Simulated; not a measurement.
# Band table of CsH

```
Cs H
1.0
     0.00000    3.49978    3.49978
     3.49978    0.00000    3.49978
     3.49978    3.49978    0.00000
Cs H
1 1
Direct
  0.00000 0.00000 0.00000
  0.25000 0.25000 0.25000
```

Atoms are numbered in the order listed.

The structure comes from a relaxation in the same program, started in the zincblende type, and has space group F-43m. Whether it is a known phase or the ground state wasn't checked.

Spin–orbit coupling is left out, though it moves levels of the heavy atoms by tenths of an eV or more.

The calculation used DFT, PBE, all-electron LAPW, scalar-relativistic.

The runs use a Γ-centred 11×11×11 k mesh, Fermi–Dirac smearing of 0.05 eV, basis error target 0.5 meV/atom, no spin polarisation.

Path points, in fractions of the reciprocal vectors: Γ (0.000, 0.000, 0.000), X (-0.500, -0.500, 0.000), U (-0.375, -0.375, 0.250), K (-0.375, 0.000, 0.375), L (0.000, 0.000, 0.500), W (-0.500, -0.250, 0.250). Levels in eV from the valence-band top; bands 10 to 16, counted from the lowest band of the run. The gap is 2.87 eV, indirect from W (-0.5, -0.25, 0.25) to X (-0.5, -0.5, 0) (the direct gap is only 0.04 eV larger).

```
# k(1/Å) point b10 b11 b12 b13 b14 b15 b16
0.000 Γ -21.12 -7.80 -7.80 -7.80 -1.06 4.15 5.07
0.064 - -21.12 -7.81 -7.80 -7.80 -1.04 4.07 5.09
0.128 - -21.12 -7.82 -7.81 -7.81 -0.99 3.88 5.13
0.192 - -21.12 -7.85 -7.81 -7.81 -0.92 3.68 5.19
0.256 - -21.12 -7.88 -7.82 -7.82 -0.82 3.48 5.29
0.321 - -21.11 -7.92 -7.84 -7.84 -0.71 3.32 5.41
0.385 - -21.11 -7.96 -7.85 -7.85 -0.58 3.18 5.21
0.449 - -21.11 -8.00 -7.86 -7.86 -0.46 3.08 4.94
0.513 - -21.10 -8.05 -7.88 -7.88 -0.35 3.01 4.72
0.577 - -21.10 -8.08 -7.89 -7.89 -0.25 2.96 4.54
0.641 - -21.10 -8.12 -7.90 -7.90 -0.17 2.93 4.42
0.705 - -21.09 -8.14 -7.91 -7.91 -0.11 2.91 4.35
0.769 - -21.09 -8.16 -7.92 -7.92 -0.07 2.89 4.33
0.834 - -21.09 -8.18 -7.93 -7.93 -0.05 2.88 4.33
0.898 X -21.09 -8.18 -7.93 -7.93 -0.04 2.87 4.33
0.920 - -21.09 -8.18 -7.93 -7.93 -0.04 2.88 4.33
0.943 - -21.09 -8.18 -7.93 -7.93 -0.04 2.88 4.33
0.966 - -21.09 -8.18 -7.93 -7.93 -0.04 2.90 4.33
0.988 - -21.09 -8.17 -7.94 -7.93 -0.03 2.92 4.32
1.011 - -21.09 -8.17 -7.94 -7.92 -0.03 2.94 4.32
1.034 - -21.09 -8.17 -7.95 -7.92 -0.03 2.97 4.31
1.056 - -21.09 -8.16 -7.95 -7.92 -0.03 3.01 4.31
1.079 - -21.09 -8.16 -7.96 -7.92 -0.03 3.05 4.30
1.102 - -21.09 -8.15 -7.97 -7.92 -0.03 3.09 4.29
1.124 - -21.09 -8.15 -7.98 -7.91 -0.03 3.14 4.28
1.147 - -21.09 -8.14 -7.99 -7.91 -0.03 3.19 4.27
1.170 - -21.09 -8.13 -8.00 -7.91 -0.03 3.24 4.25
1.192 - -21.09 -8.12 -8.00 -7.90 -0.03 3.30 4.23
1.215 U -21.09 -8.12 -8.01 -7.90 -0.03 3.36 4.21
1.254 - -21.09 -8.11 -8.02 -7.90 -0.03 3.40 4.19
1.294 - -21.09 -8.11 -8.02 -7.90 -0.03 3.44 4.17
1.333 - -21.09 -8.10 -8.02 -7.90 -0.03 3.49 4.15
1.372 - -21.09 -8.10 -8.02 -7.91 -0.03 3.54 4.13
1.411 - -21.09 -8.10 -8.02 -7.91 -0.03 3.59 4.11
1.451 - -21.09 -8.10 -8.02 -7.91 -0.03 3.62 4.09
1.490 - -21.09 -8.10 -8.02 -7.91 -0.03 3.63 4.09
1.529 - -21.09 -8.10 -8.02 -7.91 -0.03 3.62 4.09
1.568 - -21.09 -8.10 -8.02 -7.91 -0.03 3.59 4.11
1.608 - -21.09 -8.10 -8.02 -7.91 -0.03 3.54 4.13
1.647 - -21.09 -8.10 -8.02 -7.90 -0.03 3.49 4.15
1.686 - -21.09 -8.11 -8.02 -7.90 -0.03 3.44 4.17
1.725 - -21.09 -8.11 -8.02 -7.90 -0.03 3.40 4.19
1.765 K -21.09 -8.12 -8.01 -7.90 -0.03 3.36 4.21
1.833 - -21.09 -8.10 -8.03 -7.89 -0.05 3.55 4.10
1.901 - -21.09 -8.09 -8.03 -7.88 -0.07 3.75 3.96
1.969 - -21.09 -8.09 -8.01 -7.87 -0.12 3.77 3.96
2.037 - -21.10 -8.09 -7.98 -7.86 -0.17 3.60 4.17
2.105 - -21.10 -8.08 -7.95 -7.84 -0.25 3.46 4.39
2.173 - -21.10 -8.06 -7.92 -7.83 -0.34 3.35 4.61
2.241 - -21.11 -8.03 -7.89 -7.83 -0.45 3.30 4.82
2.309 - -21.11 -7.99 -7.87 -7.82 -0.56 3.31 5.00
2.377 - -21.11 -7.95 -7.85 -7.81 -0.68 3.37 5.13
2.445 - -21.12 -7.90 -7.83 -7.81 -0.80 3.49 5.18
2.513 - -21.12 -7.86 -7.82 -7.80 -0.90 3.66 5.17
2.581 - -21.12 -7.83 -7.81 -7.80 -0.99 3.86 5.13
2.649 - -21.12 -7.81 -7.80 -7.80 -1.04 4.06 5.09
2.717 Γ -21.12 -7.80 -7.80 -7.80 -1.06 4.15 5.07
2.772 - -21.12 -7.81 -7.80 -7.80 -1.04 4.09 5.08
2.828 - -21.12 -7.82 -7.80 -7.80 -1.01 3.94 5.11
2.883 - -21.12 -7.85 -7.81 -7.81 -0.95 3.77 5.15
2.939 - -21.12 -7.88 -7.81 -7.81 -0.88 3.62 5.19
2.994 - -21.12 -7.92 -7.81 -7.81 -0.79 3.50 5.23
3.050 - -21.11 -7.96 -7.82 -7.82 -0.70 3.41 5.25
3.106 - -21.11 -8.00 -7.82 -7.82 -0.61 3.35 5.24
3.161 - -21.11 -8.05 -7.83 -7.83 -0.53 3.34 5.21
3.217 - -21.10 -8.09 -7.83 -7.83 -0.45 3.37 5.17
3.272 - -21.10 -8.12 -7.84 -7.84 -0.39 3.42 5.12
3.328 - -21.10 -8.15 -7.84 -7.84 -0.35 3.49 5.07
3.383 - -21.10 -8.17 -7.85 -7.85 -0.31 3.56 5.04
3.439 - -21.10 -8.19 -7.85 -7.85 -0.29 3.61 5.02
3.494 L -21.10 -8.19 -7.85 -7.85 -0.29 3.63 5.01
3.540 - -21.10 -8.19 -7.85 -7.85 -0.28 3.63 4.96
3.585 - -21.10 -8.19 -7.86 -7.85 -0.27 3.63 4.84
3.630 - -21.10 -8.18 -7.87 -7.85 -0.25 3.64 4.69
3.676 - -21.10 -8.17 -7.89 -7.86 -0.22 3.66 4.53
3.721 - -21.09 -8.16 -7.91 -7.86 -0.19 3.67 4.37
3.766 - -21.09 -8.15 -7.93 -7.87 -0.16 3.69 4.23
3.812 - -21.09 -8.14 -7.95 -7.88 -0.13 3.72 4.12
3.857 - -21.09 -8.13 -7.97 -7.89 -0.10 3.72 4.04
3.902 - -21.09 -8.11 -7.99 -7.90 -0.07 3.70 4.03
3.948 - -21.09 -8.10 -8.01 -7.91 -0.04 3.66 4.06
3.993 - -21.09 -8.09 -8.02 -7.92 -0.02 3.61 4.12
4.038 - -21.09 -8.09 -8.03 -7.92 -0.01 3.57 4.18
4.084 - -21.09 -8.08 -8.03 -7.93 0.00 3.55 4.24
4.129 W -21.09 -8.08 -8.03 -7.93 0.00 3.54 4.26
4.161 - -21.09 -8.09 -8.03 -7.93 0.00 3.52 4.26
4.193 - -21.09 -8.10 -8.02 -7.93 0.00 3.48 4.26
4.225 - -21.09 -8.11 -8.01 -7.93 0.00 3.43 4.26
4.257 - -21.09 -8.12 -8.00 -7.93 -0.01 3.36 4.27
4.289 - -21.09 -8.13 -7.99 -7.93 -0.01 3.28 4.28
4.321 - -21.09 -8.14 -7.97 -7.93 -0.01 3.20 4.28
4.353 - -21.09 -8.15 -7.96 -7.93 -0.02 3.13 4.29
4.385 - -21.09 -8.16 -7.96 -7.93 -0.02 3.07 4.30
4.417 - -21.09 -8.16 -7.95 -7.93 -0.03 3.01 4.31
4.450 - -21.09 -8.17 -7.94 -7.93 -0.03 2.96 4.32
4.482 - -21.09 -8.17 -7.93 -7.93 -0.03 2.92 4.32
4.514 - -21.09 -8.18 -7.93 -7.93 -0.04 2.90 4.33
4.546 - -21.09 -8.18 -7.93 -7.93 -0.04 2.88 4.33
4.578 X -21.09 -8.18 -7.93 -7.93 -0.04 2.87 4.33
```

The run behind this (2 atoms in its input) took 19 s of wall time on one thread of Intel Xeon Platinum 8259CL (Skylake/Cascade Lake), with a peak memory of 0.36 GiB. Command: `dft run input.yaml --threads 1 --pin off --max-ram 2048MiB --backend cpu --events-out ev --progress --plain --runs-dir out`. The host was shared, so the time is rough. The program was a development build.
